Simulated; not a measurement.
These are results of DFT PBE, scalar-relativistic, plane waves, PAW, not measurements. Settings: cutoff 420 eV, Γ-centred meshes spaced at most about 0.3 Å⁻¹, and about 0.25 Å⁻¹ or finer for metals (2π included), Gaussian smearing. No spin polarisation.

Temperature and zero-point effects are left out.

Two forms of MgCd₂SeS₂ were relaxed alike.

A.

```
CELL_PARAMETERS angstrom
-2.35963 2.35963 7.53014
2.35963 -2.35963 7.53014
2.35963 2.35963 -7.53014
ATOMIC_POSITIONS crystal
Mg 0.00000 0.00000 0.00000
Cd 0.31955 0.31955 0.00000
Cd 0.68045 0.68045 0.00000
Se 0.50000 0.50000 0.00000
S 0.25000 0.75000 0.50000
S 0.75000 0.25000 0.50000
```

B.

```
CELL_PARAMETERS angstrom
4.68753 0.00000 0.00000
-2.34376 4.05952 0.00000
0.00000 0.00000 8.15807
ATOMIC_POSITIONS crystal
Mg 0.66667 0.33333 0.00000
Cd 0.33333 0.66667 0.00000
Cd 0.33333 0.66667 0.50000
Se 0.00000 0.00000 0.50000
S 0.00000 0.00000 0.17272
S 0.00000 0.00000 0.82728
```

Question: Which is lower in energy, and by how much?

Answer: A is lower, by 196 meV/atom. A has space group I4/mmm (No. 139), 28.0 Å³/atom and no gap on its mesh; B has space group P-6m2 (No. 187), 25.9 Å³/atom and no gap. Counting S or Se atoms around Cd and Mg (for each partner element, those within 1.25 times its shortest distance or 1.15 times the sum of covalent radii, where it is the nearest in units of that sum or under 1.3; the shortest distance is added where it is long for a bond; a slash parts the counts of unlike sites), A has Mg 4 from 3.3 Å, Cd 5 and B has Mg 6 from 3.1 Å, Cd 3/6 from 3.1 Å. The lower one is the more open, so pressure narrows the difference. In A, Mg has 4 Se at 3.34 Å; Cd has 4 S at 2.58 Å and 1 Se at 2.72 Å; Se is surrounded by 2 Cd at 2.72 Å and 4 Mg at 3.34 Å; S is surrounded by 4 Cd at 2.58 Å and 4 S at 3.34 Å. In B, Mg has 3 Cd at 2.71 Å and 6 S at 3.05 Å; around Cd on its first site lie 3 Mg at 2.71 Å and 6 S at 3.05 Å; around Se lie 2 S at 2.67 Å and 3 Cd at 2.71 Å; around S lie 1 Se at 2.67 Å, 1 S at 2.82 Å, 3 Cd at 3.05 Å and 3 Mg at 3.05 Å; 1 more site not described. Both come from invented guesses. The lowest form computed isn't among them: it has space group P-4m2 (No. 115), 26.3 Å³/atom and lies 0.34 eV/atom below the best shown.

The zero gap of I4/mmm may come from the functional, which often closes small gaps. Cells relaxed within their symmetry can be saddle points. Some types were kept out of the candidates beforehand, so the set may lack a known form.
